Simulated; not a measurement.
The calculation used an electronic-structure code, DFT PBE, scalar-relativistic, plane waves, PAW. All cells share a 420 eV cutoff and Γ-centred k meshes spaced about 0.3 Å⁻¹ or finer (0.25 for metals, 2π included). No spin polarisation.

These are static total energies at zero pressure.

Two relaxed structures of CsLi2GaN2:

A.

```cif
data_structure
_symmetry_space_group_name_H-M 'I4/mmm'
_symmetry_Int_Tables_number 139
_cell_length_a 4.5345
_cell_length_b 4.5345
_cell_length_c 10.0167
_cell_angle_alpha 90.000
_cell_angle_beta 90.000
_cell_angle_gamma 90.000
_cell_volume 205.96
loop_
_atom_site_label
_atom_site_type_symbol
_atom_site_symmetry_multiplicity
_atom_site_Wyckoff_symbol
_atom_site_fract_x
_atom_site_fract_y
_atom_site_fract_z
_atom_site_occupancy
Cs1 Cs 2 b 0.50000 0.50000 0.00000 1
Li1 Li 4 d 0.50000 0.00000 0.25000 1
Ga1 Ga 2 a 0.00000 0.00000 0.00000 1
N1 N 4 e 0.50000 0.50000 0.32302 1
```

B.

```cif
data_structure
_symmetry_space_group_name_H-M 'P-3m1'
_symmetry_Int_Tables_number 164
_cell_length_a 3.4969
_cell_length_b 3.4969
_cell_length_c 7.6658
_cell_angle_alpha 90.000
_cell_angle_beta 90.000
_cell_angle_gamma 120.000
_cell_volume 81.18
loop_
_atom_site_label
_atom_site_type_symbol
_atom_site_symmetry_multiplicity
_atom_site_Wyckoff_symbol
_atom_site_fract_x
_atom_site_fract_y
_atom_site_fract_z
_atom_site_occupancy
Cs1 Cs 1 a 0.00000 0.00000 0.00000 1
Li1 Li 2 d 0.66667 0.33333 0.33397 1
Ga1 Ga 1 b 0.00000 0.00000 0.50000 1
N1 N 2 d 0.66667 0.33333 0.65197 1
```

**Question.** Which form is favoured at zero pressure, and by what margin per atom?

**Answer.** A is lower, by 120 meV/atom. A has space group I4/mmm (No. 139), 17.2 Å³/atom and a gap of 1.48 eV on its mesh; B has space group P-3m1 (No. 164), 13.5 Å³/atom and a gap of 0.32 eV. Counting N atoms around Cs, Ga and Li (those within 1.25 times the shortest such distance or 1.15 times the sum of covalent radii; a plus sign parts nearer from farther groups; the shortest distance is added where it is long for a bond), A has Cs 2+8, Li 4 from 2.4 Å, Ga 2 and B has Cs 6, Li 3+1, Ga 6 from 2.3 Å. The lower one is the more open, so pressure narrows the difference. In A, Cs has 4 Ga at 3.21 Å, 2 N at 3.24 Å, 8 Li at 3.38 Å, 8 N at 3.66 Å and 4 Cs at 4.53 Å; around Li lie 4 N at 2.38 Å, 4 Li at 3.21 Å, 4 Cs at 3.38 Å and 4 Ga at 3.38 Å; Ga is surrounded by 2 N at 1.77 Å and 4 Cs at 3.21 Å; around N lie 1 Ga at 1.77 Å, 4 Li at 2.38 Å, 1 Cs at 3.24 Å, 5 N at 3.52–3.55 Å and 4 Cs at 3.66 Å. In B, around Cs lie 6 Li at 3.26 Å, 6 N at 3.35 Å, 6 Cs at 3.50 Å and 2 Ga at 3.83 Å; around Li lie 3 N at 2.02 Å, 3 Ga at 2.39 Å, 1 N at 2.44 Å, 3 Li at 3.25 Å and 3 Cs at 3.26 Å; around Ga lie 6 N at 2.33 Å, 6 Li at 2.39 Å, 6 Ga at 3.50 Å and 2 Cs at 3.83 Å; around N lie 3 Li at 2.02 Å, 3 Ga at 2.33 Å, 1 Li at 2.44 Å, 3 N at 3.08 Å and 3 Cs at 3.35 Å. Both come from trial cells of a structure search, whose lowest cell (P-1, 22.9 Å³/atom) lies 185 meV/atom below the lower of the two.

Kohn–Sham gaps at this level usually fall short of measured ones. Small gaps are read on the mesh alone, and bands can cross between its points. With atoms moved at random, A (by 185 meV/atom) fell into a lower structure. B had no clear such test and can be a saddle point. Some types were kept out of the candidates beforehand, so the set may lack a known form.

Wall times, where recorded: PBE cell relaxation (3 runs, 6 to 12 atoms), 12 s to 3.7 min each on one thread; PBE phonon run, 3.5 min on 3 threads. They ran on AMD EPYC 9R45 (Zen 5). Launch command of the longest: `dft run input.yaml --threads 1 --pin off --max-ram 2560MiB --backend cpu --events-out ev --progress --plain --runs-dir out`. The times give a sense of scale, and aren't a controlled comparison. The hosts were shared with other jobs. The program was a development build.
